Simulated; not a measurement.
# CuCl: response at fixed volumes, part 3 of 4

The task, for CuCl: find the volume at zero pressure and see how it responds at chosen volumes.

DFT r2SCAN+D3(BJ), scalar-relativistic, plane waves, PAW. Earlier steps stand in the parts before. The cell was made up by rule, so the compound may not exist in this form.

**8. Single point at 0.950 V0**

The input, input.yaml:

```yaml
crystal:
  lattice:
    - [0.0, 2.6121, 2.6121]
    - [2.6121, 0.0, 2.6121]
    - [2.6121, 2.6121, 0.0]
  atoms:
    - { symbol: Cu, position: [0.0, 0.0, 0.0] }
    - { symbol: Cl, position: [0.25, 0.25, 0.25] }
basis:
  ecutwfc: 500
kpoints:
  mp_grid: { grid: [10, 10, 10] }
hamiltonian:
  xc: r2scan
  dispersion: d3bj
scf:
  occupations: { method: gaussian, width: 0.02 }
output:
  forces: true
  stress: true
  eigenvalues: true
```

Command:

```
$ dft run input.yaml --threads 1 --pin off --max-ram 2560MiB --backend cpu --events-out ev --progress --plain --runs-dir out
```

Standard output (excerpt; [...] marks lines left out):

```text
Warning: the engine holds no damping parameters fitted to this dispersion correction and functional, so the run takes those fitted to r2scan beside the three-body term, which d3bj leaves out (hamiltonian.dispersion, under Limitations)
Warning: RAYON_NUM_THREADS=1 ignored (pool sized by the plan → 1); use --threads N
[...]
Pseudopotentials: kind: paw
Pseudopotential: Cu, paw, valence charge 19, recommended cutoff 500 eV (meta_gga), Cu.paw
Pseudopotential: Cl, paw, valence charge 7, recommended cutoff 500 eV (meta_gga), Cl.paw
Functional definition: r2SCAN
[...]
Fermi energy:    9.242241 eV
[...]
--- Forces (eV/Å), atoms counted from 1 ---
  atom   1  Cu    -0.00000000     0.00000000    -0.00000000
  atom   2  Cl    -0.00000000     0.00000000    -0.00000000
[...]
--- Stress (GPa, compression-positive) ---
        3.851834      -0.000000      -0.000000
        0.000000       3.851834       0.000000
       -0.000000       0.000000       3.851834
  P = ⅓ Tr σ = 3.8518 GPa (38.518 kbar)
--- Band table (eV; the first three rows and the last of 47) ---
  k-point 0: bands = ["-106.4846", "-62.3688", "-62.3688", "-62.3688", "-9.7615", "2.9865", "2.9865", "2.9865", "6.8046", "6.8046", "8.6685", "8.6685", "8.6685", "9.8156", "15.7282", "15.7282", "15.7282"]
[...]
```

It took 12 s on 1 thread of Arm Neoverse N1, shared host; peak memory 0.47 GiB.

**9. Phonons at Γ at 0.950 V0**

input.yaml, as its differences from that of step 8:

```diff
@@ -16,6 +16,9 @@
 scf:
-  occupations: { method: gaussian, width: 0.02 }
+  occupations: { method: fixed }
 output:
-  forces: true
-  stress: true
   eigenvalues: true
+phonons:
+  method: dfpt
+  dielectric: true
+  rigid_motions: translations
+  eigenvectors: true
```

Command:

```
$ dft run input.yaml --threads 1 --pin off --max-ram 2560MiB --backend cpu --events-out ev --progress --plain --runs-dir out
```

Standard output:

```text
Warning: the engine holds no damping parameters fitted to this dispersion correction and functional, so the run takes those fitted to r2scan beside the three-body term, which d3bj leaves out (hamiltonian.dispersion, under Limitations)
Warning: RAYON_NUM_THREADS=1 ignored (pool sized by the plan → 1); use --threads N
Engine: dft, aarch64-unknown-linux-gnu
Pseudopotentials: kind: paw
Pseudopotential: Cu, paw, valence charge 19, recommended cutoff 500 eV (meta_gga), Cu.paw
Pseudopotential: Cl, paw, valence charge 7, recommended cutoff 500 eV (meta_gga), Cl.paw
Functional definition: r2SCAN
  parameter k0 = 0.174
  parameter k1 = 0.065
  parameter a1 = 4.9479
  exchange = r2scan_x(k0 = k0, k1 = k1, a1 = a1)
  correlation = r2scan_c
Crystal: 2 atoms, lattice volume = 35.645 Å³
Basis set: ecut = 500 eV, 893 PW (Γ), exchange–correlation on 135×135×135 points (125 copies of the dense FFT grid, shifted against one another)
Bands: 17, of which v1, the nominal top of the filled ones, is band 13 counted from 1 (12 counted from 0)
Symmetry: 24 space group operations
k-points: 171 of 1000 (irreducible under 4 space group operations, time reversal used)
Non-local potential: Cu, projectors of the file, l = 0: 3, l = 1: 2, l = 2: 3, l = 3: 1
Non-local potential: Cl, projectors of the file, l = 0: 2, l = 1: 2, l = 2: 2
PAW form: soft (Blöchl's): semilocal exchange-correlation on the pseudo side does not see the compensation charge
PAW frozen core: Cu, regenerated for the run's functional (the file was generated under x = pbe(κ = 0.804, μ = 0.2195149727645171), c = pbe(β = 0.06672455060314922))
PAW frozen core: Cl, regenerated for the run's functional (the file was generated under x = pbe(κ = 0.804, μ = 0.2195149727645171), c = pbe(β = 0.06672455060314922))
PAW one-centre angular grid: Cu, 590 points (default); XC on 160 Gauss nodes
PAW one-centre angular grid: Cl, 302 points (default); XC on 160 Gauss nodes
Initial density: superposition of atomic densities (neutral atoms: chi_scale 0, normalization atom), corrected by the library's trained network
Initial wavefunctions: pseudopotential atomic-orbital guess
Functional: x = r2scan, c = r2scan; τ floored in thin density (d = 2e-4 eV/Å³)
SCF iter   1: F=—  HF=-7716.133272 eV  |F-HF|=—  |Δ(HF+E_count)|=         —  Δρ=2.56e-2  dr2=1.34e-1  dr2_τ=2.87e-3  ethr=1.77e-3  ⟨swp⟩=4.6  Hψ=13190  notcnv=0  defer=304
preconditioner: auto → none  [insulator: Δε(μ)=1.410 eV  Ē_g=11.737 eV  n_scr=14 (ndim 8)  ℏωp=26.4 eV  f_vac=0.111  ε∞_Penn≈6.1]
SCF iter   2: F=—  HF=-7716.164155 eV  |F-HF|=—  |Δ(HF+E_count)|=   3.09e-2  Δρ=2.64e-2  dr2=1.61e-1  dr2_τ=1.73e-3  ethr=5.14e-4  ⟨swp⟩=2.6  Hψ=6794  notcnv=0  defer=311
SCF iter   3: F=—  HF=-7716.118044 eV  |F-HF|=—  |Δ(HF+E_count)|=   4.61e-2  Δρ=2.55e-3  dr2=1.13e-3  dr2_τ=2.20e-5  ethr=5.14e-4  ⟨swp⟩=2.0  Hψ=5076  notcnv=0  defer=332
SCF iter   4: F=—  HF=-7716.118365 eV  |F-HF|=—  |Δ(HF+E_count)|=   3.21e-4  Δρ=1.26e-3  dr2=4.47e-4  dr2_τ=5.10e-5  ethr=4.36e-6  ⟨swp⟩=2.0  Hψ=5200  notcnv=0  defer=338
SCF iter   5: F=—  HF=-7716.118245 eV  |F-HF|=—  |Δ(HF+E_count)|=   1.20e-4  Δρ=4.46e-4  dr2=5.00e-5  dr2_τ=6.10e-7  ethr=1.72e-6  ⟨swp⟩=2.0  Hψ=4479  notcnv=0  defer=339
SCF iter   6: F=—  HF=-7716.118235 eV  |F-HF|=—  |Δ(HF+E_count)|=   1.01e-5  Δρ=2.48e-5  dr2=1.17e-7  dr2_τ=1.88e-8  ethr=1.92e-7  ⟨swp⟩=2.0  Hψ=3818  notcnv=0  defer=33
SCF iter   7: F=—  HF=-7716.118249 eV  |F-HF|=—  |Δ(HF+E_count)|=   1.46e-5  Δρ=3.51e-6  dr2=1.69e-9  dr2_τ=2.59e-10  ethr=4.49e-10  ⟨swp⟩=2.1  Hψ=4610  notcnv=0  defer=6
SCF iter   8: F=-7716.118249 eV  HF=-7716.118249 eV  |F-HF|=2.64e-11  |Δ(HF+E_count)|=   2.16e-9  Δρ=3.69e-7  dr2=3.19e-11  dr2_τ=4.60e-12  ethr=1.00e-12  ⟨swp⟩=7.5  Hψ=17053  notcnv=0
SCF 1 converged in 8 iterations: F = -7716.118249 eV  dr2 = 3.19e-11
NSCF: frozen V_eff on 2 k-points
DFPT response loops at Γ: preconditioner auto → none (the input reference at scf.mixing.eps_inf says where Resta's filter doesn't serve); β = 0.50; Broyden in place of MSR1
── the response to a field inside a basis, on 10×10×10 k-points: an SCF that follows is theirs, and a resumed run solves both again ──
Bands: 14, of which v1, the nominal top of the filled ones, is band 13 counted from 1 (12 counted from 0)
k-points: 110 of 1000 (irreducible under 6 space group operations, time reversal used)
Initial density: handed on by an earlier stage of this run
Initial wavefunctions: pseudopotential atomic-orbital guess (no wavefunctions were taken with the density)
Eigensolver: Dense (110 Hₖ)
SCF iter   1: F=—  HF=-7716.116337 eV  |F-HF|=—  |Δ(HF+E_count)|=         —  Δρ=1.33e-4  dr2=1.08e-6  dr2_τ=1.24e-6  ethr=1.00e-1
preconditioner: auto → none  [insulator: Δε(μ)=1.303 eV  Ē_g=9.061 eV  n_scr=14 (ndim 8)  ℏωp=26.4 eV  f_vac=0.111  ε∞_Penn≈9.5]
SCF iter   2: F=—  HF=-7716.116339 eV  |F-HF|=—  |Δ(HF+E_count)|=   1.90e-6  Δρ=9.68e-5  dr2=1.12e-6  dr2_τ=1.56e-7  ethr=4.17e-9
SCF iter   3: F=—  HF=-7716.116340 eV  |F-HF|=—  |Δ(HF+E_count)|=   9.02e-7  Δρ=1.14e-4  dr2=2.96e-6  dr2_τ=2.71e-8  ethr=4.17e-9  recentre
SCF iter   4: F=-7716.116339 eV  HF=-7716.116339 eV  |F-HF|=1.12e-8  |Δ(HF+E_count)|=   7.90e-7  Δρ=7.46e-6  dr2=3.96e-9  dr2_τ=1.80e-9  ethr=4.17e-9
SCF 1 converged in 4 iterations: F = -7716.116339 eV  dr2 = 3.96e-9
DFPT response loops at Γ: mixed as the last ones told, above
SCF converged after 8 iterations
Free energy (F): -7716.118249 eV
Harris-Foulkes:  -7716.118249 eV  (|F-HF|=2.64e-11)
Internal energy: -7716.118249 eV  (E = F + TS)
E sigma→0 (E₀):  -7716.118249 eV
Fermi energy:    8.668514 eV
--- Per-component energies (eV) ---
  E_band       = -518.499864
  E_kinetic    = 463.244745
  E_local      = -5711.542991  (includes V_loc(G=0)·N_el)
  E_nonlocal   = 442.018804
  E_hartree    = 2521.761894
  E_xc         = -186.031133
  E_vxc        = -255.960930  (∫ρ·V_xc dr)
  E_paw        = -2360.181469  (= ΣΔE_a)
  E_vpaw       = -515.049242  (= ΣTr[D̂ρ^β])
  E_aug_tail   = 0.000182  (compensation charges beyond the density's cutoff)
  E_vtau       = 15.266307  (kinetic-family band-sum trace: ∫τ·v_τ [+ j·A + Jᵃ·Aᵃ] dr)
  E_ewald      = -2884.654031
  E_disp       = -0.296736  (pairwise vdW)
  E_core_change = -0.437515  (= ΣΔE_core)
  E_smearing   = -0.000000  (= −TS)
  E_closure    = -0.000000  (closes the sum)
  Σ components = -7716.118249   (vs F -7716.118249, Δ=0.00e0)
--- Band table (eV; the first three rows and the last of 171) ---
  k-point 0: bands = ["-106.4846", "-62.3688", "-62.3688", "-62.3688", "-9.7616", "2.9865", "2.9865", "2.9865", "6.8046", "6.8046", "8.6685", "8.6685", "8.6685", "9.8156", "15.7282", "15.7282", "15.7282"]
  k-point 1: bands = ["-106.4846", "-62.3689", "-62.3688", "-62.3688", "-9.7099", "2.7761", "2.9922", "2.9922", "6.7967", "6.7967", "8.3701", "8.6075", "8.6075", "10.2935", "15.5083", "15.8855", "15.8855"]
  k-point 2: bands = ["-106.4846", "-62.3691", "-62.3689", "-62.3689", "-9.5705", "2.2678", "3.0057", "3.0057", "6.7887", "6.7887", "7.8776", "8.4457", "8.4457", "11.1679", "15.2058", "16.1973", "16.1973"]
  k-point 170: bands = ["-106.4845", "-62.3696", "-62.3694", "-62.3691", "-8.9974", "1.7664", "2.0689", "2.8518", "6.5558", "6.7355", "7.0391", "7.3075", "7.6878", "14.0750", "14.6727", "16.2274", "17.6438"]
--- Phonons (Γ-DFPT): 2 representative perturbations + reference, on 171 of 1000 k-points (Σ response iterations 11) ---
  k mesh reduced under 4 symmetry operations, with k and −k counted as one. Each operation leaves every solved perturbation unchanged. A smaller set is not considered because the functional reads the kinetic-energy density
  ASR residual: 1.339e-4 → 0.000e0 eV/Å²; symmetrization residual: 9.917e-6 eV/Å²
  pairwise dispersion correction: d3bj (s6 = 1.0, s8 = 0.78981345, a1 = 0.49484001, a2_bohr = 5.73083694), with the weights of each atom's references fixed at the reference crystal's, and the forces and stress that the weights' published response gives there kept as a pressure on the atom's counted neighbours (hamiltonian.dispersion)
  ASR residual per site (eV/Å²): 1.22e-4 1.34e-4
  Γ frequencies (cm⁻¹): 0.00 0.00 0.00 199.54 199.54 199.54
  ε∞ (high-frequency dielectric tensor):
        4.617823    -0.000000     0.000000
       -0.000000     4.617823     0.000000
        0.000000     0.000000     4.617823
  ε⁰ (static dielectric tensor: ions relaxed, cell fixed):
        5.961475     0.000000    -0.000000
        0.000000     5.961475     0.000000
       -0.000000     0.000000     5.961475
  ε⁰ − ε∞ (ionic part):
        1.343652     0.000000    -0.000000
        0.000000     1.343652     0.000000
       -0.000000     0.000000     1.343652
  softest optical mode at Γ: 199.54 cm⁻¹; the repairs (sum rule, projections) moved no ω² at Γ by more than (1.22 cm⁻¹)²
  Born effective charges Z* (e; rows j = field, columns β = displacement):
    site 0:
         0.93911    0.00000   -0.00000
         0.00000    0.93911    0.00000
        -0.00000    0.00000    0.93911
    site 1:
        -0.93911   -0.00000    0.00000
        -0.00000   -0.93911   -0.00000
         0.00000   -0.00000   -0.93911
  Z* charge neutrality: 3.946e-4 e pre-enforcement
  solved inside a basis spanned on kpoints, on 10×10×10 k-points, its susceptibility summed on 14×14×14: ε∞ is read to err by 1.1e-2, Z* by 2.0e-2 e (field_mesh: kpoints solves on kpoints); Z* is corrected for what the basis lacks
  optical modes at Γ without the LO–TO term, one row a degenerate level:
      ω (cm⁻¹)  modes    IR ((D/Å)²/amu)
        199.54      3             2.6824
  optical modes at Γ + LO–TO along q̂ = [1.0000, 0.0000, 0.0000]:
      ω (cm⁻¹)  modes    IR ((D/Å)²/amu)
        199.54      2             1.7883
        226.72      1             0.8941
  optical modes at Γ + LO–TO along q̂ = [0.0000, 1.0000, 0.0000]:
      ω (cm⁻¹)  modes    IR ((D/Å)²/amu)
        199.54      2             1.7883
        226.72      1             0.8941
  optical modes at Γ + LO–TO along q̂ = [0.0000, 0.0000, 1.0000]:
      ω (cm⁻¹)  modes    IR ((D/Å)²/amu)
        199.54      2             1.7883
        226.72      1             0.8941
```

Run time: 8.1 min. Hardware: 1 thread of Arm Neoverse N1, shared host; peak memory 1.2 GiB.

The optical modes at Γ, the three translations left out and without the macroscopic field of LO modes (i: imaginary):

```csv
cm⁻¹,modes,IR intensity ((D/Å)²/amu)
200,3,2.68
```

Displacements in the lowest optical mode (200 cm⁻¹), eigenvector over the root of the mass, scaled so that the longest move is 1. It is one member of a degenerate level, so its direction within the level is arbitrary.

```csv
atom,x,y,z
Cu1,0.00,-0.56,0.00
Cl2,0.00,1.00,0.00
```

Diagonal Born charges in e, distinct sites:

```csv
atom,Z*xx,Z*yy,Z*zz,mean
Cu1,0.94,0.94,0.94,0.94
Cl2,-0.94,-0.94,-0.94,-0.94
```

Each polar mode adds Δε = (4.92064×10⁷/V)·S/ν² along x (S its oscillator strength in e²/amu, ν in cm⁻¹, V = 35.65 Å³):

```csv
ν (cm⁻¹),S_xx,Δε
199.5,0.0388,1.34
```

The sum is 1.34; with ε∞,xx = 4.62 that makes 5.96, and the run's static tensor has 5.96.

For a wave vector along x the longitudinal modes lie at 227 cm⁻¹. The Lyddane–Sachs–Teller product Π(ν_LO/ν_TO)² = 1.29 matches ε0/ε∞ = 1.29.

(Part 3 of 4 ends here.)
